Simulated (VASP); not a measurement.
# SiC: convergence, Bader charges

SiC, F-43m (no. 216), 2 atoms in the cell. PBE, Bader analysis of the density; PAW potentials Si, C (PBE set). VASP 6.6.1.

Wanted: Bader charges within 0.02 e; Bader volumes within 2 %.

Bader charges: positive where electrons are lost; found after the run by Yu and Trinkle's weights, with regions from AECCAR0 + AECCAR2 (from CHGCAR where LAECHG is off, as in the naive input) and electrons from CHGCAR.

POSCAR:
```
SiC
1.0
    0.0000000000      2.1790000000      2.1790000000
    2.1790000000      0.0000000000      2.1790000000
    2.1790000000      2.1790000000      0.0000000000
Si C
1 1
Direct
    0.0000000000      0.0000000000      0.0000000000
    0.7500000000      0.7500000000      0.7500000000
```

The series start from Fine FFT grid: 48 × 48 × 48; Cutoff ENCUT (eV): 500; k mesh: 8 × 8 × 8; PREC: Accurate. Each series keeps the choices made before it, and each single choice may use up half of a tolerance.

## Fine FFT grid

| Fine FFT grid | Bader charges, largest deviation (e) | Bader volumes, largest deviation against the largest value | SCF iterations | Time (s) |
|---|---|---|---|---|
| 28 × 28 × 28 | 0.081 | 1.9 % | 12 | 2.9 |
| 36 × 36 × 36 | 0.054 | 1.3 % | 12 | 2.5 |
| 48 × 48 × 48 | 0.030 | 0.71 % | 12 | 3.0 |
| 70 × 70 × 70 | 0.011 | 0.27 % | 12 | 5.2 |
| 98 × 98 × 98 (reference) | 0.000 | 0 % | 12 | 11 |

Chosen: 98 × 98 × 98; the next looser run is off by more than half of the tolerance, so convergence isn't shown beyond this value.

## Cutoff ENCUT (eV)

| Cutoff ENCUT (eV) | Bader charges, largest deviation (e) | Bader volumes, largest deviation against the largest value | SCF iterations | Time (s) |
|---|---|---|---|---|
| 300 | 0.018 | 0.1 % | 12 | 11 |
| 400 | 0.001 | 0.038 % | 12 | 11 |
| 500 | 0.003 | 0.032 % | 12 | 11 |
| 700 (reference) | 0.000 | 0 % | 12 | 13 |

Chosen: 400, the loosest value from which every tighter one stays within half of the tolerance.

## k mesh

| k mesh | Bader charges, largest deviation (e) | Bader volumes, largest deviation against the largest value | SCF iterations | Time (s) |
|---|---|---|---|---|
| 4 × 4 × 4 | 0.020 | 0.45 % | 12 | 10 |
| 6 × 6 × 6 | 0.003 | 0.063 % | 12 | 11 |
| 8 × 8 × 8 | 0.000 | 0.013 % | 12 | 11 |
| 11 × 11 × 11 (reference) | 0.000 | 0 % | 12 | 14 |

Chosen: 6 × 6 × 6.

## PREC

| PREC | Bader charges, largest deviation (e) | Bader volumes, largest deviation against the largest value | SCF iterations | Time (s) |
|---|---|---|---|---|
| Accurate | 0.000 | 0 % | 12 | 11 |
| Normal | 0.001 | 0.019 % | 12 | 11 |

Chosen: Accurate; no other choice that stays within half of the tolerance saves 30 % of the time.

## All choices together

| Input | Bader charges, largest deviation (e) | Bader volumes, largest deviation against the largest value | Time (s) |
|---|---|---|---|
| pseudo valence density as the reference, default grid (naive) | 1.321 | 31 % | 2.4 |
| chosen settings | 0.002 | 0.019 % | 11 |
| reference settings throughout | 0.000 | 0 % | 15 |

The chosen settings stay within the tolerance of the reference run, but the reference itself isn't shown to be converged in: Fine FFT grid.

Values of the reference run: Bader charges: 2.679, -2.679 e; Bader volumes: 4.846, 15.85 Å³.

## The input

INCAR:
```
ALGO = Normal
EDIFF = 1E-6
ENCUT = 400
GGA = PE
ISMEAR = 0
KPAR = 2
LAECHG = T
LASPH = T
LCHARG = T
LORBIT = 11
LREAL = F
LWAVE = F
NBANDS = 11
NELM = 120
NGXF = 98
NGYF = 98
NGZF = 98
PREC = Accurate
SIGMA = 0.02
```

KPOINTS:
```
Automatic mesh
0
Gamma
  6 6 6
  0 0 0
```

Commands:
```
cat potpaw_PBE.64/Si/POTCAR potpaw_PBE.64/C/POTCAR > POTCAR
mpirun -np 2 vasp_std > vasp.out
# then, outside VASP: Bader regions from AECCAR0 + AECCAR2, electrons from CHGCAR
```

Limits: the charges usually drift with the spacing of the fine grid, so the finest grid run can still be off by some thousandths to hundredths of an electron.

The chosen input took VASP 6.6.1 11 s on 2 cores (Intel Xeon Platinum 8488C (Sapphire Rapids)), a shared host.

## An input that fails: density file switched off

It ends without the result that was asked for.

Changes against the starting input:
```
- LCHARG = True
+ LCHARG = False
```
